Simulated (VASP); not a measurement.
# MnO: elastic tensor

MnO, R-3m (no. 166), 4 atoms in the cell. PBEsol, DFT+U, elastic tensor by finite differences; PAW potentials Mn_pv, O (PBE set).

Geometry: relaxed with this functional.

## Input

INCAR:
```
PREC     = Accurate       # precision mode
ENCUT    = 400            # plane-wave cutoff, eV
EDIFF    = 1E-7           # SCF threshold, eV
ISMEAR   = 0              # smearing method
SIGMA    = 0.02           # smearing width, eV
LREAL    = F              # projectors in reciprocal space
LASPH    = T              # aspherical terms in the spheres
ALGO     = Normal         # electronic algorithm
NELM     = 120            # most SCF steps
LWAVE    = F              # write WAVECAR
LCHARG   = F              # write CHGCAR
GGA      = PS             # functional
ISPIN    = 2              # spin polarisation
MAGMOM   = 4 -4 0 0       # initial moments
LORBIT   = 11             # projections on sites
LMAXMIX  = 4              # l up to which the mixer works
LDAU     = T              # DFT+U
LDAUTYPE = 2            
LDAUL    = 2 -1           # shell
LDAUU    = 3.9 0          # U, eV
LDAUJ    = 0 0          
IBRION   = 6              # ionic algorithm
NFREE    = 2            
POTIM    = 0.015          # step
NSW      = 1              # ionic steps
ISIF     = 3              # what is computed and relaxed
KPAR     = 4             
```

KPOINTS:
```
Automatic mesh
0
Gamma
  8 8 8
  0 0 0
```

POSCAR:
```
MnO
1.0
    4.3957071364      2.1640903854      2.1640903854
    2.1640903854      4.3957071364      2.1640903854
    2.1640903854      2.1640903854      4.3957071364
Mn O
2 2
Direct
    0.0000000000      0.0000000000      0.0000000000
    0.5000000000      0.5000000000      0.5000000000
    0.2500000000      0.2500000000      0.2500000000
    0.7500000000      0.7500000000      0.7500000000
```

Commands:
```
cat potpaw_PBE.64/Mn_pv/POTCAR potpaw_PBE.64/O/POTCAR > POTCAR
mpirun -np 4 vasp_std > vasp.out
```

## Result

- Bulk modulus (GPa): 185.9
- Shear modulus (GPa): 90.9
- Lowest eigenvalue of the elastic tensor (GPa): 92.1
- Young's modulus (GPa): 234.4
- Poisson's ratio: 0.290

Elastic tensor (GPa):

|  | xx | yy | zz | yz | xz | xy |
|---|---|---|---|---|---|---|
| xx | 298.7 | 130.0 | 130.0 | -1.6 | -5.9 | -5.9 |
| yy | 130.0 | 298.7 | 130.0 | -5.9 | -1.6 | -5.9 |
| zz | 130.0 | 130.0 | 298.7 | -5.9 | -5.9 | -1.6 |
| yz | -1.6 | -5.9 | -5.9 | 95.6 | -1.6 | -1.6 |
| xz | -5.9 | -1.6 | -5.9 | -1.6 | 95.6 | -1.6 |
| xy | -5.9 | -5.9 | -1.6 | -1.6 | -1.6 | 95.6 |

On the elastic constants: the cell is under a tension of 5.5 GPa (a pressure of −5.5 GPa), the mean of the first three numbers on OUTCAR's first "in kB" line. By the convention of its IBRION = 6 tables, VASP leaves the pressure out of the nine constants of the upper-left block (C11, C12, …, C33). The slopes of stress against strain, which give the moduli and decide stability, include it. So 5.5 GPa was taken from those nine, and the others, such as C44, are unchanged. That makes C11 298.7 GPa in place of 304.2.

Limits: the cell was relaxed beforehand at a higher cutoff and on a dense mesh; whether these settings would do for relaxing it wasn't tried.

VASP 6.6.1 took 1928 s on 4 cores (Intel Xeon Platinum 8375C @ 2.90GHz (Ice Lake)), a shared host.
